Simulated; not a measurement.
Suppose Zr3GeMo takes space group P6/mmm (No. 191), with Zr on 3g; Ge on 1a; Mo on 1b.

Computed with an electronic-structure code, DFT PBE, scalar-relativistic, plane waves, PAW. Cutoff 420 eV, Γ-centred mesh, Gaussian smearing, no spin polarisation.

Energies over the elements count from the elements' standard structures at the same level, with no fitted energy shifts.

Task: Which cell and coordinates does it relax to?

Result:

Space group P6/mmm (No. 191). a = 5.717 Å, b = 5.717 Å, c = 4.881 Å, α = 90.00°, β = 90.00°, γ = 120.00°
| atom | site | symmetry | x | y | z |
| --- | --- | --- | --- | --- | --- |
| Zr | 3g | mmm | 0.5000 | 0.0000 | 0.5000 |
| Ge | 1a | 6/mmm | 0.0000 | 0.0000 | 0.0000 |
| Mo | 1b | 6/mmm | 0.0000 | 0.0000 | 0.5000 |

Around Zr lie 2 Mo at 2.86 Å and 4 Zr at 2.86 Å; Ge is surrounded by 2 Mo at 2.44 Å and 12 Zr at 3.76 Å; Mo has 2 Ge at 2.44 Å and 6 Zr at 2.86 Å. Another local minimum with the same sites may exist.

Task: And its energy and gap?

Result: The energy over the elements is +0.82 eV/atom and the gap on the 12×12×8 mesh of the 5-atom cell is 0 eV (a metal). It can't be a ground state, since the elements alone are lower.

The last run used Gaussian smearing of 0.10 eV. A structure relaxed within its symmetry needn't be a true minimum. Another cell of Zr3GeMo relaxed alike, in Pm-3m, lies 143 meV/atom lower, so this cell isn't the stable form at this level.

Wall-clock times with 5 atoms in the input, where recorded: PBE single point (2 runs), 8.3 to 47 s each; PBE cell relaxation (3 runs), 69 s to 3.8 min each. They ran on one thread of Intel Xeon at 2.5 GHz (Skylake/Cascade Lake). The times give a sense of scale, and aren't a controlled comparison. The hosts were shared, and the program was a development build.
